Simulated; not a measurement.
The calculation used an electronic-structure code, DFT PBE, scalar-relativistic, plane waves, PAW. All cells share a 420 eV cutoff and Γ-centred k meshes spaced at most about 0.3 Å⁻¹ (about 0.25 or finer for metals, 2π included). No spin polarisation in the final relaxations.

These are static total energies at zero pressure.

Two forms of CdHg5S6 were relaxed alike.

A.

```cif
data_structure
_symmetry_space_group_name_H-M 'P3m1'
_symmetry_Int_Tables_number 156
_cell_length_a 4.2327
_cell_length_b 4.2327
_cell_length_c 20.7001
_cell_angle_alpha 90.000
_cell_angle_beta 90.000
_cell_angle_gamma 120.000
_cell_volume 321.17
loop_
_atom_site_label
_atom_site_type_symbol
_atom_site_symmetry_multiplicity
_atom_site_Wyckoff_symbol
_atom_site_fract_x
_atom_site_fract_y
_atom_site_fract_z
_atom_site_occupancy
Cd1 Cd 1 a 0.00000 0.00000 0.83252 1
Hg1 Hg 1 a 0.00000 0.00000 0.16578 1
Hg2 Hg 1 a 0.00000 0.00000 0.50036 1
Hg3 Hg 1 c 0.66667 0.33333 0.99867 1
Hg4 Hg 1 c 0.66667 0.33333 0.33308 1
Hg5 Hg 1 c 0.66667 0.33333 0.66785 1
S1 S 1 a 0.00000 0.00000 0.29157 1
S2 S 1 a 0.00000 0.00000 0.62611 1
S3 S 1 a 0.00000 0.00000 0.95728 1
S4 S 1 c 0.66667 0.33333 0.12436 1
S5 S 1 c 0.66667 0.33333 0.45884 1
S6 S 1 c 0.66667 0.33333 0.79358 1
```

B.

```cif
data_structure
_symmetry_space_group_name_H-M 'P-4m2'
_symmetry_Int_Tables_number 115
_cell_length_a 4.2313
_cell_length_b 4.2313
_cell_length_c 17.9391
_cell_angle_alpha 90.000
_cell_angle_beta 90.000
_cell_angle_gamma 90.000
_cell_volume 321.18
loop_
_atom_site_label
_atom_site_type_symbol
_atom_site_symmetry_multiplicity
_atom_site_Wyckoff_symbol
_atom_site_fract_x
_atom_site_fract_y
_atom_site_fract_z
_atom_site_occupancy
Cd1 Cd 1 c 0.50000 0.50000 0.50000 1
Hg1 Hg 2 e 0.00000 0.00000 0.66514 1
Hg2 Hg 2 f 0.50000 0.50000 0.83255 1
Hg3 Hg 1 a 0.00000 0.00000 0.00000 1
S1 S 2 g 0.50000 0.00000 0.91628 1
S2 S 2 g 0.50000 0.00000 0.25112 1
S3 S 2 g 0.00000 0.50000 0.41863 1
```

Problem. Which would you expect to be lower, and how large is the difference?

Solution. They are level within the accuracy (2 meV/atom apart, with B the lower in these runs). A has Cd and Hg ordered on wurtzite sites, space group P3m1 (No. 156), 26.8 Å³/atom and no gap on its mesh; B has Cd and Hg ordered on zinc blende sites, space group P-4m2 (No. 115), 26.8 Å³/atom and no gap. In A, around Cd lie 4 S at 2.57–2.58 Å; Hg on its first site has 4 S at 2.59–2.60 Å; S on its first site is surrounded by 4 Hg at 2.59–2.60 Å; 9 more sites not described. In B, around Cd lie 4 S at 2.57 Å; around Hg on a site of symmetry 2mm lie 4 S at 2.59–2.60 Å; S on its first site has 4 Hg at 2.59 Å; 4 more sites not described. Both come from invented guesses.

Spin–orbit coupling, which can matter for Hg, is left out. Cells relaxed within their symmetry can be saddle points.

Timing: of two of the runs behind this (PBE cell relaxation; inputs of 12 atoms), the shorter needed 6.4 min of wall time and the longer 7.2 min, on one thread of Intel Xeon at 2.5 GHz (Skylake/Cascade Lake). Launch command: `dft run input.yaml --threads 1 --pin off --max-ram 2560MiB --backend cpu --events-out ev --progress --plain --runs-dir out`. The hosts were shared, so the times are rough. The program was a development build.
